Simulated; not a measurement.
# YGe2Pd2 (element-swapped structure): how the settings move a relaxation

Question: which choices in the input matter for YGe2Pd2 (element-swapped structure)?

Program: an electronic-structure code. Level of theory: reference: DFT PBE, plane waves, PAW, scalar-relativistic, no spin polarisation. These are calculated values, not measurements.

## 1. Starting point

It takes space group I4/mmm (No. 139, tetragonal). Conventional cell: a = 4.223 Å, b = 4.223 Å, c = 9.735 Å, α = 90.00°, β = 90.00°, γ = 90.00°. Y (site symmetry 4/mmm) has 10 Ge at 3.22 to 3.66 Å and 8 Pd at 3.22 Å as nearest neighbours. Pd (site symmetry -4m2) is surrounded by 4 Ge at 2.44 Å. Ge (site symmetry 4mm) is surrounded by 1 Ge at 2.41 Å and 4 Pd at 2.44 Å.

As a file:

```cif
data_structure
_symmetry_space_group_name_H-M 'P 1'
_symmetry_Int_Tables_number 1
_cell_length_a 4.2234
_cell_length_b 4.2234
_cell_length_c 5.7104
_cell_angle_alpha 68.297
_cell_angle_beta 68.297
_cell_angle_gamma 90.000
_cell_volume 86.82
loop_
_atom_site_label
_atom_site_type_symbol
_atom_site_fract_x
_atom_site_fract_y
_atom_site_fract_z
_atom_site_occupancy
Y1 Y 0.00000 0.00000 0.00000 1
Pd1 Pd 0.75000 0.25000 0.50000 1
Pd2 Pd 0.25000 0.75000 0.50000 1
Ge1 Ge 0.37600 0.37600 0.24800 1
Ge2 Ge 0.62400 0.62400 0.75200 1
```

## 2. Reference

File input.yaml:

```yaml
crystal:
  lattice:
    - [0.0, 4.223405, 0.0]
    - [4.223405, 0.0, 0.0]
    - [2.111703, 2.111703, -4.867305]
  atoms:
    - { symbol: "Y", position: [0.0, 0.0, 0.0] }
    - { symbol: Pd, position: [0.75, 0.25, 0.5] }
    - { symbol: Pd, position: [0.25, 0.75, 0.5] }
    - { symbol: Ge, position: [0.376, 0.376, 0.248] }
    - { symbol: Ge, position: [0.624, 0.624, 0.752] }
  symmetry: { tolerance: 0.0003 }
kpoints:
  mp_grid: { grid: [5, 5, 5], shift: [0, 0, 0] }
magnetization:
  spin_polarized: false
scf:
  occupations: { method: fermi_dirac, width: 0.0356 }
hamiltonian:
  pseudopotentials: { kind: paw }
  xc: pbe
basis:
  ecutwfc: 420
output:
  forces: true
  stress: true
  eigenvalues: true
  write_density: true
  write_potential: true
  elf: true
  volumetric_format: npy
relax:
  max_steps: 40
  cell: {}
```

Run with:

```bash
$ dft run input.yaml --threads 1 --pin off --max-ram 2560MiB --backend cpu --events-out ev --progress --plain --runs-dir out
```

## 3. Changed: occupations.method tetrahedron, width left out

Edit input.yaml of step 2 so:

```diff
@@ -17,3 +17,3 @@
 scf:
-  occupations: { method: fermi_dirac, width: 0.0356 }
+  occupations: { method: tetrahedron }
 hamiltonian:
```

## 4. Variant: lower_state_search standard, f_tol 0.005, max_displacement 0.3

Edit input.yaml of step 2 so:

```diff
@@ -18,2 +18,3 @@
   occupations: { method: fermi_dirac, width: 0.0356 }
+  lower_state_search: standard
 hamiltonian:
@@ -34 +35,3 @@
   cell: {}
+  f_tol: 0.005
+  max_displacement: 0.3
```

## 5. Variant: symmetry.detect false, hubbard.sites [{species: Y, l: d, u_eff: 2.0}], hubbard.double_counting fll, tolerance left out

Edit input.yaml of step 2 so:

```diff
@@ -11,3 +11,3 @@
     - { symbol: Ge, position: [0.624, 0.624, 0.752] }
-  symmetry: { tolerance: 0.0003 }
+  symmetry: { detect: false }
 kpoints:
@@ -21,2 +21,3 @@
   xc: pbe
+  hubbard: { sites: [{ species: "Y", l: d, u_eff: 2.0 }], double_counting: fll }
 basis:
```

## 6. Changing settings: mp_grid.grid [4, 4, 4], occupations.method methfessel_paxton, occupations.width 0.15

Edit input.yaml of step 2 so:

```diff
@@ -13,3 +13,3 @@
 kpoints:
-  mp_grid: { grid: [5, 5, 5], shift: [0, 0, 0] }
+  mp_grid: { grid: [4, 4, 4], shift: [0, 0, 0] }
 magnetization:
@@ -17,3 +17,3 @@
 scf:
-  occupations: { method: fermi_dirac, width: 0.0356 }
+  occupations: { method: methfessel_paxton, width: 0.15 }
 hamiltonian:
```

**Question.** What will these runs give? Wanted: for each run, ending; energy change; pressure; gap; force.

The runs gave:

| run | ending | energy change | pressure (GPa) | gap (eV) | force (eV/Å) | cycles | time |
| --- | --- | --- | --- | --- | --- | --- | --- |
| reference | converged | 0 | 0.0 | 0.00 | 0.00 | 54 | 16 s |
| 1: occupations.method tetrahedron, width left out | converged | -1.6 meV/atom (σ→0) | 0.0 | 0.00 | 0.01 | 68 | 15 s |
| 2: lower_state_search standard, f_tol 0.005, max_displacement 0.3 | converged | 0.0 meV/atom | 0.0 | 0.00 | 0.00 | 61 | 18 s |
| 3: symmetry.detect false, hubbard.sites [{species: Y, l: d, u_eff: 2.0}], hubbard.double_counting fll, tolerance left out | converged | +315.2 meV/atom (U changed: no physical gain or loss) | 0.0 | 0.00 | 0.00 | 46 | 77 s |
| 4: mp_grid.grid [4, 4, 4], occupations.method methfessel_paxton, occupations.width 0.15 | converged | +14.8 meV/atom (σ→0) | 0.0 | 0.00 | 0.00 | 50 | 14 s |

A changed U is a change of model: its shifts are not errors of convergence. Of the variants the dearest is «symmetry.detect false, hubbard.sites [{species: Y, l: d, u_eff: 2.0}], hubbard.double_counting fll, tolerance left out» (77 s), the cheapest «mp_grid.grid [4, 4, 4], occupations.method methfessel_paxton, occupations.width 0.15» (14 s), on a shared host.

Caveats on the reference run: it is run without spin, though an odd electron count or open d shells could carry moments; its mesh is coarse for a cell with so small a gap or none.

Cost: 5 timed runs behind this (inputs of 5 atoms) needed 14 to 77 s of wall time each (median 16 s), on one thread (processor not recorded). The program was a development build.
